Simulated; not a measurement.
A single-point calculation of ZrTi₃O₈ on the sites of tetragonal HfO2 (relaxed group Pmm2) (no longer in that coordination) with the program, at the level HSE06. The geometry is the r2SCAN minimum.

input.yaml:
```yaml
crystal:
  lattice:
    - [3.7033150661, 0.0, 0.0]
    - [0.0, 6.3358515535, 0.0]
    - [0.0, 0.0, 5.5815963284]
  atoms:
    - { symbol: Zr, position: [0.5, 0.0, 0.521071482] }
    - { symbol: Ti, position: [0.0, 0.7492129133, -0.0419115828] }
    - { symbol: O, position: [0.5, 0.722369017, 0.3588741942] }
    - { symbol: O, position: [0.0, 0.0, 0.1440934243] }
    - { symbol: O, position: [0.0, 0.0, 0.6775464059] }
    - { symbol: O, position: [0.5, 0.7513259417, 0.8398640699] }
    - { symbol: Ti, position: [0.5, 0.5, 0.5583314626] }
    - { symbol: Ti, position: [0.0, 0.2507870867, -0.0419115828] }
    - { symbol: O, position: [0.5, 0.277630983, 0.3588741942] }
    - { symbol: O, position: [0.0, 0.5, 0.1158644007] }
    - { symbol: O, position: [0.0, 0.5, 0.669439462] }
    - { symbol: O, position: [0.5, 0.2486740583, 0.8398640699] }
kpoints:
  mp_grid: { grid: [4, 2, 4] }
  band_path:
    path:
      - [0.0, 0.0, 0.0]
      - [0.5, 0.0, 0.0]
      - [0.5, 0.5, 0.0]
      - [0.0, 0.5, 0.0]
      - [0.0, 0.0, 0.5]
      - [0.5, 0.0, 0.5]
      - [0.5, 0.5, 0.5]
      - [0.0, 0.5, 0.5]
      - [0.364583, 0.0, -0.5]
    npoints: 1
hamiltonian:
  xc: hse06
scf:
  occupations: { method: fixed }
  n_extra_bands: 7
output:
  forces: true
  stress: true
  eigenvalues: true
```

It took 47 s on 1 × NVIDIA H100 80GB HBM3 with 2 threads of AMD EPYC 7R13 Processor (Zen 3), on a shared host, load about 1.4 per core; peak host memory 2.6 GiB.

Output, abridged:
```
scf.n_extra_bands = 7 over 48 filled bands (N_el = 96.0): the run solves 55 bands
Pseudopotential: Zr, paw, valence charge 12, recommended cutoff 420 eV (normal)
Pseudopotential: Ti, paw, valence charge 12, recommended cutoff 420 eV (normal)
Pseudopotential: O, paw, valence charge 6, recommended cutoff 420 eV (normal)
Functional definition: HSE06
Crystal: 12 atoms, lattice volume = 130.965 Å³
Basis set: ecut = 420 eV, 2571 PW (Γ)
Symmetry: 4 space group operations
Space group: Pmm2 (ITA 25)
k-points: 18 of 32 (time reversal used)
[warm-up without exact exchange]
SCF 1 stopped early in 5 iterations: F = -16239.015677 eV  dr2 = 5.04e-5
[exact exchange on]
Exchange kernel: α = 0.2500, screened, ω = 0.2079 Å⁻¹, Wigner–Seitz truncation, v(0) = 1022.0455 eV·Å³, q-mesh 4×2×4
SCF 2 stopped early in 8 iterations: F = -16238.740615 eV  dr2 = 7.39e-6
hybrid outer 1: dexx = +1.142e-1 eV, tail = 2.75e-4 eV
SCF 3 converged in 10 iterations: F = -16238.739304 eV  dr2 = 2.51e-9
hybrid outer 2: dexx = +1.868e-5 eV, tail = 1.42e-7 eV, Δε = 5.92e-3 eV, ΔF = 2.70e-2 eV/Å
SCF 4 converged in 3 iterations: F = -16238.739305 eV  dr2 = 2.34e-9
hybrid outer 3: dexx = +2.466e-8 eV, tail = 5.36e-9 eV, Δε = 1.87e-4 eV, ΔF = 3.73e-4 eV/Å
Free energy (F): -16238.739305 eV
Fermi energy:    7.783109 eV
--- Forces (eV/Å), atoms counted from 1 ---
  atom   1  Zr      0.00000      0.00000      0.06590
  atom   2  Ti      0.00000    -0.11672      0.04123
  atom   3  O       0.00000    -0.01588      0.35320
  atom   4  O       0.00000      0.00000    -0.27905
  atom   5  O       0.00000      0.00000      0.00487
  atom   6  O       0.00000    -0.01170    -0.02154
  atom   7  Ti      0.00000      0.00000    -0.22530
  atom   8  Ti      0.00000      0.11672      0.04123
  atom   9  O       0.00000      0.01588      0.35320
  atom  10  O       0.00000      0.00000    -0.37283
  atom  11  O       0.00000      0.00000      0.06061
  atom  12  O       0.00000      0.01170    -0.02154
--- Stress (GPa, compression-positive) ---
       -1.675870       0.000000       0.000000
        0.000000      -3.986758       0.000000
        0.000000       0.000000      -1.871638
  P = ⅓ Tr σ = -2.5114 GPa (-25.114 kbar)
```

The file bands.tsv (bands near the Fermi energy, numbered from 0, rounded):
```tsv
# k_distance	band_43	band_44	band_45	band_46	band_47	band_48	band_49	band_50	band_51
# fermi_ev = 7.783109
# [0, 0, 0] at k_distance = 0.000000
# [0.5, 0, 0] at k_distance = 0.848319
# [0.5, 0.5, 0] at k_distance = 1.344163
# [0, 0.5, 0] at k_distance = 2.192482
# [0, 0, 0.5] at k_distance = 2.942588
# [0.5, 0, 0.5] at k_distance = 3.790907
# [0.5, 0.5, 0.5] at k_distance = 4.286751
# [0, 0.5, 0.5] at k_distance = 5.135070
# [0.364583, 0, -0.5] at k_distance = 6.511906
# levels_relative_to = fermi_ev
0.000	-0.589	-0.393	-0.332	-0.132	-0.093	4.466	4.884	5.529	5.542
0.848	-0.896	-0.822	-0.548	-0.513	-0.472	4.654	4.806	4.937	5.170
1.344	-0.486	-0.446	-0.422	-0.360	-0.287	4.718	4.824	4.837	5.214
2.192	-0.760	-0.751	-0.732	-0.552	-0.268	4.899	5.113	5.183	5.645
2.943	-1.003	-0.916	-0.420	-0.221	-0.102	4.485	4.848	5.411	5.575
3.791	-0.656	-0.347	-0.281	-0.133	-0.043	4.675	4.924	4.963	5.372
4.287	-1.234	-0.842	-0.659	-0.370	-0.322	4.858	4.893	4.962	5.228
5.135	-1.147	-0.902	-0.825	-0.820	-0.594	4.586	5.016	5.206	5.510
6.512	-0.618	-0.560	-0.358	-0.292	0.112	4.727	4.912	4.975	5.347
```
In order the rows are Γ, X, S, Y, Z, U, R, T, Z–U (0.73).

The HSE06 gap is indirect, 4.35 eV (Z–U (0.73 of the way from Z) to Γ), below the direct gap of 4.56 eV at Γ. The lowest empty level at Z lies only 18 meV higher, so the place of the conduction bottom isn't settled. The gap is the least over the mesh and the extra points. The mean pressure at these positions is -2.5 GPa, compression counted positive. The stress of a hybrid is loosely converged here. The largest force is 0.37 eV/Å.

These are computed values for a spin-unpolarised cell that may be hypothetical; none is a measurement.

Spin-orbit coupling is left out.

The meshes of the hybrids are coarse, so their gaps aren't converged to the digits shown.
